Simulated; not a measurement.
# Cr wire along [111], 6 atoms a period: bands by functional and under strain, part 2 of 3

Aim: is the Cr wire along [111], 6 atoms a period a metal or a semiconductor?

DFT PBE, plane waves, PAW; relaxation of a wire's period (the session's first sound run).

So far. Step 2 (The relaxed wire): The cell's length comes to 2.540 Å with an absolute moment of 11.16 μB a cell.

**3. The perfect wire**

This step: DFT PBE, plane waves, PAW; channels and complex bands of a perfect wire.

At the relaxed period the Bloch states of the perfect wire are found at each energy: those that move forward count the open channels, and those that decay describe how a disturbance dies away inside the wire itself. An energy step of 0.035 eV is under the 0.039 eV that the program asks for its thermal average at 300 K.

Contents of input.yaml:

```yaml
crystal:
  lattice:
    - [10.831, 0.0, 0.0]
    - [0.0, 11.454, 0.0]
    - [0.0, 0.0, 2.5398943475]
  atoms:
    - { symbol: Cr, position: [0.317174323, 0.500001332, 0.0], spin: -0.85 }
    - { symbol: Cr, position: [0.325199748, 0.684049117, 0.333702838], spin: 2.1 }
    - { symbol: Cr, position: [0.498627655, 0.401150799, 0.332329769], spin: -0.85 }
    - { symbol: Cr, position: [0.325199748, 0.315953547, 0.666297162], spin: 2.1 }
    - { symbol: Cr, position: [0.498627655, 0.598851865, 0.667670231], spin: -0.85 }
    - { symbol: Cr, position: [0.662907673, 0.500001332, 0.0], spin: 2.07 }
magnetization:
  spin_polarized: true
kpoints:
  mp_grid: { grid: [1, 1, 32] }
  band_path: { path: ["Γ", Z], npoints: 50 }
scf:
  occupations: { method: fermi_dirac, width: 0.05 }
hamiltonian:
  xc: pbe
output:
  transmission:
    e_range: [-2, 2]
    de: 0.035
    kmesh: [1, 1]
    reduced_basis: true
    leads: [[0, 0]]
  dos: { e_range: [-5, 4] }
  write_potential: true
  write_density: true
  volumetric_format: npy
  elf: true
```

Run with:

```console
$ dft run input.yaml --threads 8 --pin off --max-ram 16384MiB --backend cpu --events-out ev --progress --plain --runs-dir out
```

Numbers of over 12 decimals in the logs are rounded to 6 here.

The log of the run:

```text
[...]
Crystal: 6 atoms, lattice volume = 315.095 Å³
Basis set: ecut = 420 eV, 6151 PW (Γ)
Bands: 56, of which v1, the nominal top of the filled ones, is band 42 counted from 1 (41 counted from 0)
Symmetry: 2 space group operations
[...]
k-points: 17 of 32
[...]
Starting moments: Σ|m| = 8.82 μB on 6 of 6 sites
[...]
SCF iter   1: F=—  HF=-20268.207045 eV  |F-HF|=—  |Δ(HF+E_count)|=         —  Δρ=5.56e-2 (↑5.56e-2 ↓4.33e-2)  dr2=3.59e1  dr2_m=1.61e0  M=2.429 μB ∫|m|=5.098 μB  β_m=0.30  ethr=3.10e-3  ⟨swp⟩=8.7  Hψ=9138  notcnv=0
[...]
SCF iter  14: F=-20256.211460 eV  HF=-20256.211461 eV  |F-HF|=4.46e-8  |Δ(HF+E_count)|=   1.96e-9  Δρ=1.99e-6 (↑1.46e-6 ↓1.99e-6)  dr2=4.64e-8  dr2_m=1.78e-9  M=4.894 μB ∫|m|=11.130 μB  ethr=8.26e-11  ⟨swp⟩=8.7  Hψ=6718  notcnv=0
SCF 1 converged in 14 iterations: F = -20256.211460 eV  dr2 = 4.64e-8
[...]
transmission: 8 of 48 steps passed
transmission: 12 of 48 steps passed
[...]
transmission: 48 of 48 steps passed
WARN: The output density's exchange-correlation potential varies sharply where the density is thin. Do not read a vacuum level from v_tot or v_xc, or from such a field of the output density. On a cell that repeats whose density bears no net charge and no dipole along the vacuum's axis use v_es (v_loc + v_h of the components); under efield.dipole_correction with no amplitude use v_es + v_field, which holds any externa [...]
NSCF: frozen V_eff on 51 k-points
SCF converged after 14 iterations
Magnetization: 4.8940 μB (44.4470 up, 39.5530 down)
Absolute magnetization: 11.1303 μB (∫|ρ↑−ρ↓|, with the PAW one-centre terms)
[...]
Per-site moments (μB) at R_I (Å): [(-0.845411, 0.937922), (2.092104, 0.937922), (-0.845490, 0.937056), (2.092104, 0.937922), (-0.845490, 0.937056), (2.069686, 0.937056)]
Free energy (F): -20256.211460 eV
[...]
Internal energy: -20256.160150 eV  (E = F + TS)
E sigma→0 (E₀):  -20256.185805 eV
Entropy (-TS):   -0.051310 eV (-8.552 meV/atom)
Fermi energy:    1.284220 eV
[...]
--- Band table (eV; the first three rows and the last of 34) ---
  k-point 0 ↑: bands = [... 38 lower, -0.1349, 0.5236, 0.7164, 0.7635, 1.1327, 1.1587, 1.4353, 1.4499, ... 10 higher]
  k-point 1 ↑: bands = [... 38 lower, -0.1312, 0.5274, 0.6550, 0.7828, 0.9047, 1.3432, 1.3741, 1.4888, ... 10 higher]
  k-point 2 ↑: bands = [... 38 lower, -0.1202, 0.5271, 0.5543, 0.6659, 0.7566, 1.2153, 1.4332, 1.4392, ... 10 higher]
  k-point 16 ↓: bands = [... 38 lower, 1.3843, 1.8990, 1.9031, 2.1375, 2.4999, 2.5024, 2.7825, 2.7827, ... 10 higher]
--- Transmission ---
  basis      : 1091 plane waves across, 4 finite elements along
  points     : 1, standing for a mesh of 1 x 1
  filling    : by the input's occupations and mesh, since the crystals that have channels conduct as metals do. If one of these is a semiconductor, that mesh has misplaced its level
  energies   : 115 from -2.000000 to 1.990000 eV about the Fermi level, 0.035000 eV apart; the leads are filled to 0.000000 eV, and channels, transmission and decay are at -0.005000 eV
  crystal 0  : Cr6, at the sites [0, 0], period 2.5399 Å: whole cells are its period
    offset         : up to 0.0000 Å between an atom of the period and one for which it stands
    filled         : 3.7 meV under the level at which it is neutral
    channels       : 4.000000e0 up, 4.000000e0 down
    conductance    : 2.7658e14 S/m² at 300 K; may be off by some 0.1 % by where its bands' edges are placed, 0.0 % from the distance to neutral
```

Run time: 9.9 min. Hardware: 8 threads of Intel Xeon 6975P-C (Granite Rapids), shared host; peak memory 4.8 GiB.

Numbers from this step:

- energy at zero smearing: -20256.1858 eV
- total moment: 4.894 μB
- absolute moment: 11.13 μB
- channels at the energy nearest the Fermi level, spin up: 4
- channels at the energy nearest the Fermi level, spin down: 4
- conductance of the lead as this run defines it: 4.428 G₀
- band gap: 0 eV

Table of open channels of the lead by energy, zero at the Fermi level:

```
energy (eV)  spin up  spin down
     -2.000        7          4
     -1.895        7          4
     -1.790        4          3
     -1.685        5          3
     -1.615        3          1
     -1.510        6          4
     -1.405       12          2
     -1.300        8          4
     -1.195        9          8
     -1.090        9          9
     -0.985       11          5
     -0.915       11          3
     -0.810        8          3
     -0.705        9          3
     -0.600        8          7
     -0.495        6          8
     -0.390        6          6
     -0.285        6          4
     -0.215        6          4
     -0.110        8          4
     -0.005        4          4
      0.100        6          5
      0.205        6          3
      0.310        8          3
      0.415        7          3
      0.485        5          5
      0.590        6          9
      0.695        6          7
      0.800        8          5
      0.905        7          5
      1.010        9          9
      1.115        9          8
      1.185        8          6
      1.290        6          7
      1.395        6          8
      1.500        8         12
      1.605        6          6
      1.710        7          8
      1.815        7          8
      1.885        6         10
```

Spin up; the slowest values at each energy, most degenerate partners merged, listed up to 1.5 1/Å. Im kz of the slowest decaying states against energy, zero at the Fermi level:

```csv
energy (eV),decay 1 (Å⁻¹),decay 2 (Å⁻¹),decay 3 (Å⁻¹),decay 4 (Å⁻¹)
-2.000,0.0421,0.162,0.211,0.315
-1.790,0.0532,0.0575,0.0804,0.219
-1.615,0.0197,0.0526,0.0657,0.126
-1.405,0.129,0.216,0.368,0.569
-1.195,0.0546,0.0638,0.142,0.156
-0.985,0.131,0.180,0.274,0.377
-0.810,0.0239,0.106,0.133,0.136
-0.600,0.113,0.151,0.162,0.199
-0.390,0.136,0.165,0.177,0.198
-0.215,0.0930,0.153,0.195,0.195
-0.005,0.0581,0.0749,0.0800,0.158
0.205,0.0160,0.0273,0.152,0.201
0.415,0.0377,0.166,0.232,0.276
0.590,0.155,0.164,0.249,0.272
0.800,0.119,0.207,0.241,0.396
1.010,0.199,0.249,0.296,0.346
1.185,0.0454,0.0832,0.288,0.303
1.395,0.0537,0.0857,0.197,0.202
1.605,0.125,0.125,0.127,0.300
1.815,0.0116,0.0709,0.269,0.286
```

Spin down; the slowest values at each energy, most degenerate partners merged, listed up to 1.5 1/Å. Im kz of the slowest decaying states against energy, zero at the Fermi level:

```csv
energy (eV),decay 1 (Å⁻¹),decay 2 (Å⁻¹),decay 3 (Å⁻¹),decay 4 (Å⁻¹)
-2.000,0.129,0.223,0.333,0.391
-1.790,0.0778,0.169,0.198,0.356
-1.615,0.0211,0.155,0.176,0.188
-1.405,0.0867,0.0959,0.153,0.193
-1.195,0.163,0.212,0.282,0.419
-0.985,0.0739,0.206,0.211,0.266
-0.810,0.106,0.138,0.157,0.306
-0.600,0.0504,0.327,0.332,0.353
-0.390,0.0964,0.303,0.320,0.326
-0.215,0.202,0.236,0.301,0.305
-0.005,0.253,0.269,0.284,0.300
0.205,0.112,0.189,0.220,0.222
0.415,0.0248,0.103,0.145,0.208
0.590,0.00792,0.132,0.266,0.369
0.800,0.00164,0.112,0.169,0.178
1.010,0.154,0.155,0.235,0.249
1.185,0.0524,0.0874,0.173,0.174
1.395,0.118,0.145,0.161,0.224
1.605,0.00552,0.0382,0.0411,0.103
1.815,0.0532,0.0578,0.200,0.265
```

Spin density in the cb plane at fractional x = 0.317, with atoms of Cr within 0.2 Å of it.

Values in e/Å³, 24 rows by 13 columns, each cell a mean:
```
 0.0  0.0  0.0  0.0  0.0  0.0  0.0  0.0  0.0  0.0  0.0  0.0  0.0
 0.0  0.0  0.0  0.0  0.0  0.0  0.0  0.0  0.0  0.0  0.0  0.0  0.0
 0.0  0.0  0.0  0.0  0.0  0.0  0.0  0.0  0.0  0.0  0.0  0.0  0.0
 0.0  0.0  0.0  0.0  0.0  0.0  0.0  0.0  0.0  0.0  0.0  0.0  0.0
 0.0  0.0  0.0  0.0  0.0  0.0  0.0  0.0  0.0  0.0  0.0  0.0  0.0
 0.1  0.1  0.1  0.2  0.2  0.2  0.2  0.1  0.1  0.1  0.1  0.1  0.1
 0.2  0.3  0.6  1.0  1.4  1.3  0.9  0.5  0.2  0.1  0.1  0.1  0.1
 0.1  0.4  0.9  1.9  2.8  2.6  1.6  0.7  0.3  0.1  0.1  0.1  0.1
 0.1  0.2  0.4  0.8  1.0  0.9  0.6  0.3  0.1  0.1  0.0  0.0  0.0
 0.0  0.0  0.0  0.1  0.1  0.1  0.1  0.0  0.0  0.0  0.0  0.0  0.0
-0.3 -0.4 -0.2 -0.1  0.0  0.0  0.0  0.0  0.0  0.0 -0.1 -0.2 -0.2
-1.2 -1.0 -0.5 -0.2 -0.1  0.0  0.0  0.0 -0.1 -0.1 -0.2 -0.5 -0.9
-0.8 -0.6 -0.4 -0.2 -0.1  0.0  0.0  0.0  0.0 -0.1 -0.2 -0.4 -0.7
-0.1 -0.1 -0.1  0.0  0.0  0.0  0.0  0.0  0.0  0.0  0.0 -0.1 -0.2
 0.0  0.0  0.0  0.0  0.0  0.0  0.1  0.2  0.3  0.3  0.3  0.2  0.1
 0.1  0.1  0.0  0.0  0.1  0.2  0.5  1.1  1.7  1.9  1.3  0.6  0.2
 0.2  0.1  0.1  0.1  0.1  0.3  0.7  1.5  2.5  2.6  1.8  0.9  0.4
 0.1  0.1  0.1  0.1  0.1  0.2  0.3  0.5  0.7  0.7  0.5  0.3  0.2
 0.1  0.1  0.1  0.1  0.1  0.1  0.1  0.1  0.1  0.1  0.1  0.1  0.1
 0.0  0.0  0.0  0.0  0.0  0.0  0.0  0.0  0.0  0.0  0.0  0.0  0.0
 0.0  0.0  0.0  0.0  0.0  0.0  0.0  0.0  0.0  0.0  0.0  0.0  0.0
 0.0  0.0  0.0  0.0  0.0  0.0  0.0  0.0  0.0  0.0  0.0  0.0  0.0
 0.0  0.0  0.0  0.0  0.0  0.0  0.0  0.0  0.0  0.0  0.0  0.0  0.0
 0.0  0.0  0.0  0.0  0.0  0.0  0.0  0.0  0.0  0.0  0.0  0.0  0.0
```
Columns run along c (2.5 Å), rows up along b (11.5 Å). Atoms in or near the plane, at fractional coordinates: Cr at (0.00, 0.50), Cr at (0.33, 0.68), Cr at (0.67, 0.32).

Valence density in the cb plane at fractional x = 0.317, with atoms of Cr within 0.2 Å of it. It is the smooth field of the valence electrons, not physical close to the nuclei.

Ten steps, logarithmic in the rise over the least value, from '_' (0 e/Å³) to '@' (18 e/Å³), each cell a mean:
```
__________________________
__________________________
__________________________
__________________________
__________________________
....::--------::..........
::==**##%%%%##++--::....::
--++##@@@@@@%%##==--::::::
::--++**####**==--::::::::
::----------::::::::::::::
****++==::::::::::::--++**
@@@@%%**==::::::::==**%%@@
@@%%##++--::::::::--++##%%
====--::::::::::::::--====
::::::::::::----======--::
--::::::::==**##%%@@%%**==
--::::::::==##%%@@@@@@##++
::........::==++******==--
__________................
__________________________
__________________________
__________________________
__________________________
__________________________
```
Columns run along c (2.5 Å), rows up along b (11.5 Å). Atoms in or near the plane, at fractional coordinates: Cr at (0.00, 0.50), Cr at (0.33, 0.68), Cr at (0.67, 0.32).

ELF in the cb plane at fractional x = 0.317, with atoms of Cr within 0.2 Å of it. It is the smooth field of the valence electrons, not physical close to the nuclei.

Ten even steps from '0' (0.00) to '9' (0.92), each cell a mean:
```
0000000000000
0000000000000
1111001112222
3211111223444
3211111224554
2112232223454
2367887522342
2589999742232
2246665322343
2222222333332
6543234421235
9986212212689
9874223322478
3321234432233
2344322233322
1243235788863
2232247999985
2343223566532
2455321111111
3455432111112
2333321111112
1111110000001
0000000000000
0000000000000
```
Columns run along c (2.5 Å), rows up along b (11.5 Å). Atoms in or near the plane, at fractional coordinates: Cr at (0.00, 0.50), Cr at (0.33, 0.68), Cr at (0.67, 0.32).

By hand: the program gives 2.7658 × 10^14 S/m² over the cell's cross-section of 124.06 Å² = 1.241 × 10^-18 m², so one cell conducts 3.431 × 10^-4 S. Divided by G0 = 2e²/h = 7.748 × 10^-5 S this is 4.43 G0, a resistance of 2.91 kΩ.

At the computed energy nearest the Fermi level there are 4 spin-up and 4 spin-down channels, and the thermal average gives 4.43 G₀.

**4. Another level of theory, level LDA, cutoff 420 eV**

This step: DFT LDA, plane waves, PAW; bands of a perfect wire at the PBE geometry.

The atoms stay at the PBE geometry and the functional changes. At fixed atoms LDA and the gradient-corrected functionals usually give like bands; this run checks that. Against the first PBE run of this kind, the mesh along the wire has 24 points against 32.

input.yaml, the sections that differ from step 3:

```yaml
kpoints:
  mp_grid: { grid: [1, 1, 24] }
  band_path: { path: ["Γ", Z], npoints: 50 }
hamiltonian:
  xc: lda
# crystal, magnetization, scf: as in step 3
# output: removed
```

The log of the run:

```text
[...]
Crystal: 6 atoms, lattice volume = 315.095 Å³
Basis set: ecut = 420 eV, 6151 PW (Γ)
Bands: 56, of which v1, the nominal top of the filled ones, is band 42 counted from 1 (41 counted from 0)
Symmetry: 2 space group operations
[...]
k-points: 13 of 24
[...]
Starting moments: Σ|m| = 8.82 μB on 6 of 6 sites
[...]
SCF iter   1: F=—  HF=-19940.407395 eV  |F-HF|=—  |Δ(HF+E_count)|=         —  Δρ=6.56e-2 (↑6.56e-2 ↓4.76e-2)  dr2=3.93e1  dr2_m=3.15e0  M=1.709 μB ∫|m|=3.754 μB  β_m=0.30  ethr=3.10e-3  ⟨swp⟩=8.7  Hψ=7079  notcnv=0
[...]
SCF iter  13: F=-19926.082545 eV  HF=-19926.082545 eV  |F-HF|=7.87e-8  |Δ(HF+E_count)|=   1.13e-8  Δρ=2.65e-6 (↑2.65e-6 ↓1.66e-6)  dr2=8.06e-8  dr2_m=1.17e-9  M=4.367 μB ∫|m|=8.887 μB  ethr=2.30e-11  ⟨swp⟩=8.2  Hψ=5988  notcnv=0
SCF 1 converged in 13 iterations: F = -19926.082545 eV  dr2 = 8.06e-8
[...]
SCF converged after 13 iterations
Magnetization: 4.3673 μB (44.1837 up, 39.8163 down)
Absolute magnetization: 8.8875 μB (∫|ρ↑−ρ↓|, with the PAW one-centre terms)
[...]
Per-site moments (μB) at R_I (Å): [(-0.629307, 0.937922), (1.748235, 0.937922), (-0.622865, 0.937056), (1.748235, 0.937922), (-0.622865, 0.937056), (1.710447, 0.937056)]
Free energy (F): -19926.082545 eV
[...]
Internal energy: -19926.013495 eV  (E = F + TS)
E sigma→0 (E₀):  -19926.048020 eV
Entropy (-TS):   -0.069050 eV (-11.508 meV/atom)
Fermi energy:    0.951949 eV
[...]
--- Band table (eV; the first three rows and the last of 26) ---
  k-point 0 ↑: bands = [... 38 lower, -0.3067, 0.1027, 0.3902, 0.4342, 0.9472, 0.9645, 1.2245, 1.2511, ... 10 higher]
  k-point 1 ↑: bands = [... 38 lower, -0.3095, 0.1136, 0.3166, 0.4588, 0.6655, 1.0699, 1.1848, 1.2556, ... 10 higher]
  k-point 2 ↑: bands = [... 38 lower, -0.2506, 0.1201, 0.2116, 0.3889, 0.4140, 0.8412, 1.0719, 1.0986, ... 10 higher]
  k-point 12 ↓: bands = [... 38 lower, 0.9223, 1.4507, 1.4545, 1.8183, 1.9958, 2.0013, 2.2795, 2.3616, ... 10 higher]
```

The job ended after 16 s (8 threads; peak memory 1.7 GiB; 2 min of CPU time).

This step gave:

- energy at zero smearing: -19926.0480 eV
- total moment: 4.367 μB
- absolute moment: 8.887 μB

Site moment by atom:

| atom | site moment (μB) |
| --- | --- |
| Cr1 | -0.63 |
| Cr2 | 1.75 |
| Cr3 | -0.62 |
| Cr4 | 1.75 |
| Cr5 | -0.62 |
| Cr6 | 1.71 |

Bands cross the Fermi level, as under PBE at the relaxed period, with an absolute moment of 8.89 μB a cell.

**5. Another level of theory, level PBEsol, cutoff 420 eV**

This step: DFT PBEsol, plane waves, PAW; bands of a perfect wire at the PBE geometry.

The atoms stay at the PBE geometry and the functional changes. At fixed atoms LDA and the gradient-corrected functionals usually give like bands; this run checks that. Against the first PBE run of this kind, the mesh along the wire has 24 points against 32.

input.yaml: that of step 4 with these lines changed.

```diff
@@ -20,2 +20,2 @@
 hamiltonian:
-  xc: lda
+  xc: pbesol
```

The log of the run:

```text
[...]
Crystal: 6 atoms, lattice volume = 315.095 Å³
Basis set: ecut = 420 eV, 6151 PW (Γ)
Bands: 56, of which v1, the nominal top of the filled ones, is band 42 counted from 1 (41 counted from 0)
Symmetry: 2 space group operations
[...]
k-points: 13 of 24
[...]
Starting moments: Σ|m| = 8.82 μB on 6 of 6 sites
[...]
k-point 0 ↑: bands = [... 38 lower, -0.2143, 0.4126, 0.6201, 0.6652, 1.0559, 1.0673, 1.3479, 1.3618, ... 10 higher]
  k-point 1 ↑: bands = [... 38 lower, -0.2094, 0.4190, 0.5280, 0.6828, 0.7419, 1.2164, 1.3453, 1.3977, ... 10 higher]
  k-point 2 ↑: bands = [... 38 lower, -0.1694, 0.3709, 0.3915, 0.4745, 0.6002, 1.0137, 1.2606, 1.2677, ... 10 higher]
  k-point 12 ↓: bands = [... 38 lower, 1.2809, 1.8006, 1.8047, 2.0621, 2.4102, 2.4133, 2.6931, 2.6969, ... 10 higher]
[key lines of the parts left out:]
SCF converged after 14 iterations
Magnetization: 4.9210 μB (44.4605 up, 39.5395 down)
Free energy (F): -20083.720959 eV
Fermi energy:    1.192665 eV
```

Run time: 37 s. Hardware: 8 threads; peak memory 1.7 GiB; 4.4 min of CPU time.

Bands cross the Fermi level, as under PBE at the relaxed period, with an absolute moment of 10.88 μB a cell.

**6. Another level of theory, level r2SCAN, cutoff 500 eV**

This step: DFT r2SCAN, plane waves, PAW; bands of a perfect wire at the PBE geometry.

The atoms stay at the PBE geometry and the functional changes. r2SCAN also reads the kinetic-energy density; it often gives larger moments and wider gaps than PBE, at a higher cost. Against the first PBE run of this kind, the cutoff is 500 eV against 420 and the mesh along the wire has 24 points against 32.

input.yaml: that of step 5 with these lines changed.

```diff
@@ -20,2 +20,2 @@
 hamiltonian:
-  xc: pbesol
+  xc: r2scan
```

The log of the run:

```text
[...]
Crystal: 6 atoms, lattice volume = 315.095 Å³
Basis set: ecut = 500 eV, 8023 PW (Γ), exchange–correlation on 320×360×80 points (64 copies of the dense FFT grid, shifted against one another)
Bands: 56, of which v1, the nominal top of the filled ones, is band 42 counted from 1 (41 counted from 0)
Symmetry: 2 space group operations
[...]
k-points: 13 of 24
[...]
k-point 0 ↑: bands = [... 38 lower, -0.2883, 0.8684, 0.8962, 0.9170, 0.9627, 1.1251, 1.1374, 1.1994, ... 10 higher]
  k-point 1 ↑: bands = [... 38 lower, -0.2371, 0.5920, 0.6458, 0.8365, 0.9031, 1.2280, 1.3068, 1.3696, ... 10 higher]
  k-point 2 ↑: bands = [... 38 lower, -0.1954, 0.2303, 0.3605, 0.5356, 0.7123, 1.2658, 1.4400, 1.6271, ... 10 higher]
  k-point 12 ↓: bands = [... 38 lower, 1.7009, 1.9167, 2.3595, 2.3668, 2.8673, 2.8702, 3.5187, 3.6331, ... 10 higher]
[key lines of the parts left out:]
SCF converged after 19 iterations
Magnetization: 3.9364 μB (43.9682 up, 40.0318 down)
Free energy (F): -20285.589444 eV
Fermi energy:    1.360445 eV
```

Run time: 2.9 min. Hardware: 8 threads; peak memory 2.5 GiB; 20 min of CPU time.

Bands cross the Fermi level, as under PBE at the relaxed period, with an absolute moment of 19.08 μB a cell.

(Continued in part 3 of 3.)

[Logs are printed without paths, hosts, clocks, repeated set-up lines and the standing remarks that a program may print on its own settings, such as how far it seeks lower states.]

[Hosts, paths, dates, database ids (printed as entryN), source tags and the programs' standing remarks are cut or masked in the printed files.]
